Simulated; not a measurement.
**Relaxing Cr3N**

All numbers below come from an electronic-structure code, DFT PBE, scalar-relativistic, plane waves, PAW. Cutoff 420 eV, Γ-centred k mesh, Gaussian smearing, collinear spin, first started from parallel moments.

Cr3N was placed on the anti-BiF3 (D0_3) structure type (Fm-3m, No. 225), with N in place of Bi, Cr in place of F, at a guessed volume.

```xyz
4
Lattice="0.0000 2.8892 2.8892 2.8892 0.0000 2.8892 2.8892 2.8892 0.0000" Properties=species:S:1:pos:R:3 pbc="T T T"
Cr    2.8892    2.8892    2.8892
Cr    1.4446    1.4446    1.4446
Cr    4.3338    4.3338    4.3338
N     0.0000    0.0000    0.0000
```

Steps on the 6×6×6 mesh (4 atoms). 5 of 5 steps are shown, and the free energy counts from the last. Trial steps that were taken back and renewals of the plane-wave basis can be among the rows.

```
step  ΔF (meV/atom) V (Å³/atom) P (GPa)
   1           91.5        12.06   -14.90
   2           15.5        11.09    -8.07
   3            1.7        10.13     3.77
   4           -1.6        10.42     0.23
   5            0.0        10.42     0.11
```

A final relaxation ran on a 14×14×14 mesh. The relaxed crystal, Fm-3m (No. 225):

```
Cr N
1.0
     0.00000    2.74585    2.74585
     2.74585    0.00000    2.74585
     2.74585    2.74585    0.00000
Cr N
3 1
Cartesian
  2.7459 2.7459 2.7459
  1.3729 1.3729 1.3729
  4.1188 4.1188 4.1188
  0.0000 0.0000 0.0000
```

* Volume per atom: 10.35 Å³
* Density: 6.82 g/cm³
* Energy over the elements: 0.95 eV/atom
* Gap on the 14×14×14 mesh: 0 eV (a metal)
* Net moment per atom: 0.22 μB
* Largest site moment: 1.26 μB

Energies over the elements count from the elements' standard structures at the same level (N₂ as a molecule), with no empirical corrections.

The final run used a 14×14×14 mesh on its 4-atom cell and 0.10 eV smearing. The k mesh leaves about 4 meV/atom of noise in metals.

A structure relaxed within its symmetry needn't be a true minimum.

Cost: 3 runs of about 0.98 core-minutes in all, on Intel Xeon 6975P-C (Granite Rapids) (shared hosts).